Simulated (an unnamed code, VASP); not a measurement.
Two plane-wave programs on IrO

```
CELL_PARAMETERS angstrom
2.92018 0.00000 0.00000
-1.46009 2.52895 0.00000
0.00000 0.00000 4.52629
ATOMIC_POSITIONS crystal
Ir 0.00000 0.00000 0.00000
Ir 0.00000 0.00000 0.50000
O 0.33333 0.66667 0.25000
O 0.66667 0.33333 0.75000
```

The cell was built by a generator and needn't be a form met in nature.

Alike in both runs: task relaxation of cell and atoms; functional PBEsol; k mesh 6 × 6 × 4; occupations gaussian, width 0.1 eV; no spin polarisation.

|  | VASP | unnamed code |
| --- | --- | --- |
| version | VASP 6.6.1 | unnamed code |
| potentials or method | VASP PAW PBE potentials, release 64 (Ir, O) | scalar-relativistic, plane waves, PAW |
| plane-wave cutoff (eV) | 600 | 420 |
| valence electrons in the cell | 30 | 46 |

The unnamed code gave:

- gap on the k mesh at the Fermi level, each at its own relaxed structure (eV): none
- relaxed volume (Å³/atom): 11.41
- relaxed cell length with the largest relative difference (Å): 5.392
- energy change over the relaxation (meV/atom): -1462

Q: Estimate VASP's values.

A: gap on the k mesh at the Fermi level, each at its own relaxed structure (eV): none; relaxed volume (Å³/atom): 11.42; relaxed cell length with the largest relative difference (Å): 5.378; energy change over the relaxation (meV/atom): -1524.

A gap of «none» marks a metal or a gap that the smearing closes. The two sets of potentials don't hold the same shells in valence.

Caveats: the k mesh is coarse (spacing up to 0.41 Å⁻¹), so the values aren't converged; the volume moved by over 15 % (VASP); the PAW data sets were made with another functional, which shifts forces and pressure a little (VASP). The runs have no spin-orbit coupling, so splittings on Ir are missing.

Run times:

|  | VASP | unnamed code |
| --- | --- | --- |
| wall time | not given | 18 s |
| run on | 1 core | 1 thread |
| processor | AMD EPYC 9R45 (Zen 5) | Arm Neoverse V1 |
| launch command | `mpirun -np 1 vasp_std > vasp.out` | `dft run input.yaml --threads 1 --pin off --max-ram 2560MiB --backend cpu --events-out ev --progress --plain --runs-dir out` |

Each time is that of a single run on a shared host, so it is rough. The unnamed code's time covers its whole relaxation, of 12 steps. The unnamed code was a development build.
